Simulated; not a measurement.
This ZrCu structure is the end of a relaxation. The cell was found from a structure generator's guess, not taken from experiment.

All numbers below come from DFT PBE, scalar-relativistic, plane waves, PAW. Cutoff 420 eV, Γ-centred mesh, Gaussian smearing, no spin polarisation.

```xyz
2
Lattice="3.0757 0.0000 0.0000 -1.5378 2.6636 0.0000 0.0000 0.0000 4.4220" Properties=species:S:1:pos:R:3 pbc="T T T"
Zr    0.0000    1.7757    2.2110
Cu    0.0000    0.0000    0.0000
```

Formation energies are uncorrected and refer to the elements' standard structures at the same level.

Task: What space group does it have?

Result: P-6m2 (No. 187), with Zr and Cu ordered on hcp sites. Conventional cell: a = 3.076 Å, c = 4.422 Å. Zr is surrounded by 6 Cu at 2.84 Å and 6 Zr at 3.08 Å; Cu is surrounded by 6 Zr at 2.84 Å and 6 Cu at 3.08 Å.

Task: How far does it lie from the elements in energy?

Result: +0.15 eV/atom. The separate elements lie lower, so it is unstable against them.

Task: Is it a metal?

Result: Yes, bands cross the Fermi level on the 24×24×12 mesh.

Task: From what recipe could a structure generator have reached it?

Result: One such recipe: close-packed layers stacked AB, next cell at A (P-6m2, No. 187). Other recipes can lead to the same cell.

The last run used a 24×24×12 mesh (in the run's order of axes) for its 2-atom cell and Gaussian smearing of 0.10 eV. Symmetry constrained the relaxation, so the result can be a saddle point.

Wall times with 2 atoms in the input, where recorded: PBE single point (2 runs), 1.6 to 7.1 s each; PBE cell relaxation, 4.9 min. They ran on one thread of Arm Neoverse V1. Launch command: `dft run input.yaml --threads 1 --pin off --max-ram 2560MiB --backend cpu --events-out ev --progress --plain --runs-dir out`. Each time covers all that its run computed. The hosts were shared with other jobs. The program was a development build.
